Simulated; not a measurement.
Crystal: HgO.

```
Hg O
1.0
     3.38139    0.00000    0.00000
     0.00000    3.38139    0.00000
     0.00000    0.00000    3.38139
Hg O
1 1
Direct
  0.50000 0.50000 0.50000
  0.00000 0.00000 0.00000
```

The cell was built by a generator and needn't be a form met in nature.

| Quantity | Value |
| --- | --- |
| Program | unnamed code |
| Task | relaxation of cell and atoms |
| Functional | BLYP |
| Dispersion | D3(BJ) |
| Potentials or basis | built-in PAW |
| Cutoff | 420 eV (not typed: the program's choice for these potentials) |
| k mesh | 8 × 8 × 8 |
| Occupations | fermi-dirac, width 0.05 eV |
| Spin | no spin polarisation |

At the start: volume 19.33 Å³/atom.

Task: Where does the relaxation end?

Result: It ends after 8 steps and the volume is 13.70 Å³/atom (-29.1 %); space group Pm-3m (No. 221, to 0.05 Å).

Step by step:
```
step  energy change (eV)  largest force (eV/Å)  volume (Å³)
   1              0.0000                0.0000        38.66
   2             -0.5040                0.0000        33.28
   3             -0.8158                0.0000        28.42
   4             -0.8295                0.0000        27.37
   5             -0.8293                0.0000        27.52
   6             -0.8191                0.0000        27.52
   7             -0.8198                0.0000        27.40
   8             -0.8194                0.0000        27.40
```

Final structure:
```
Hg O
1.0
     3.01472    0.00000    0.00000
     0.00000    3.01472    0.00000
     0.00000    0.00000    3.01472
Hg O
1 1
Direct
  0.50000 0.50000 0.50000
  0.00000 0.00000 0.00000
```

Caveat: the volume moved by over 15 %; the plane-wave basis is chosen anew once the cell has moved, so the energies of steps on either side of that aren't comparable; the pressure holds a Pulay correction of +0.6 GPa for the finite cutoff; pairwise dispersion overbinds metals, which lowers pressure and volume; the PAW data sets come from PBE, with cores solved anew for the run's functional, which leaves a small shift of forces and pressure.

Timing: the BLYP+D3(BJ) cell relaxation behind this (2 atoms in its input) took 5.9 s on 2 threads of Arm Neoverse V2, with a peak memory of 0.3 GiB. Command: `dft run input.yaml --threads 2 --pin off --max-ram 5632MiB --backend cpu --events-out ev --progress --plain --runs-dir out`. The host was shared with other jobs. The program was a development build.
